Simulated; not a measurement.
Lattice dynamics at Γ of Sr2ZrGeO6 (cubic perovskite sites, P4/mmm)

Perturbation theory with PBEsol in a PAW code on the PBEsol cell, ground state and force constants on a 6×6×4 mesh. The cell comes from a prototype generator: it can be a known phase or a hypothetical one. Spin polarisation is off.

Space group P4/mmm (No. 123), tetragonal; conventional cell a = 4.027 Å, c = 7.796 Å, 12.64 Å³ an atom. Around Sr lie 12 O at 2.71–2.90 Å; around Ge lie 6 O at 1.81–2.01 Å; around O lie 2 Ge at 2.01 Å and 4 Sr at 2.71 Å; around O lie 1 Ge at 1.81 Å and 1 Zr at 2.08 Å and 4 Sr at 2.85 Å; around Zr lie 6 O at 2.01–2.08 Å; around O lie 2 Zr at 2.01 Å and 4 Sr at 2.90 Å.

```cif
data_structure
_symmetry_space_group_name_H-M 'P 1'
_symmetry_Int_Tables_number 1
_cell_length_a 4.0267
_cell_length_b 4.0267
_cell_length_c 7.7958
_cell_angle_alpha 90.000
_cell_angle_beta 90.000
_cell_angle_gamma 90.000
_cell_volume 126.41
loop_
_atom_site_label
_atom_site_type_symbol
_atom_site_fract_x
_atom_site_fract_y
_atom_site_fract_z
_atom_site_occupancy
Sr1 Sr 0.00000 0.00000 0.76774 1
Ge1 Ge 0.50000 0.50000 0.00000 1
O1 O 0.00000 0.50000 0.00000 1
O2 O 0.50000 0.00000 0.00000 1
O3 O 0.50000 0.50000 0.76722 1
Sr2 Sr 0.00000 0.00000 0.23226 1
Zr1 Zr 0.50000 0.50000 0.50000 1
O4 O 0.00000 0.50000 0.50000 1
O5 O 0.50000 0.00000 0.50000 1
O6 O 0.50000 0.50000 0.23278 1
```

Optical modes without the longitudinal term (negative means imaginary):
```
ω (cm⁻¹)  degeneracy  IR intensity, summed over the level ((D/Å)²/amu)
     -65           2                                             85.30
     -54           1                                              0.00
      53           2                                              0.88
      78           1                                             19.13
      86           2                                              0.00
     126           2                                              6.11
     169           1                                              0.00
     170           2                                             30.70
     202           1                                             19.72
     249           2                                              0.00
     257           1                                              0.15
     281           1                                              0.00
     285           2                                              0.00
     440           1                                              0.54
     477           2                                              1.40
     640           2                                             69.91
     691           1                                             38.90
     784           1                                              0.00
```

2 optical levels at Γ are imaginary (65i, 54i cm⁻¹, printed negative): the cell isn't a minimum and would distort. Of the real levels 10 are infrared active, the strongest at 640 cm⁻¹.

ε∞: 4.64 along x and y, 4.53 along z. Born charges, averaged over directions: Sr +2.57, Ge +4.57, O -2.90 to -2.44, Zr +6.05 e.

For comparison, on the r2SCAN cell the mean ε∞ is 4.18 with r2SCAN (ground state on 6×6×4; least gap 2.88 eV).

Spin-orbit coupling is left out.

Timing: 7 timed runs behind this took 7.2 s to 3.6 min of wall time each (median 31 s), on 4 threads of AMD EPYC 7R43 (Zen 3). For example: PBE band structure (10 atoms), 7.2 s; r2SCAN single point (10 atoms), 8.5 s; PBEsol relaxation (10 atoms), 18 s; PBE relaxation (10 atoms), 31 s; r2SCAN relaxation (10 atoms), 36 s; PBEsol phonon run, 3.6 min. Launch command: `dft run input.yaml --threads 4 --pin off --max-ram 6451MiB --backend cpu --events-out ev --progress --plain --runs-dir out`. The times give a sense of scale, and aren't a controlled comparison. The hosts were shared, so the times are rough. The program was a development build.
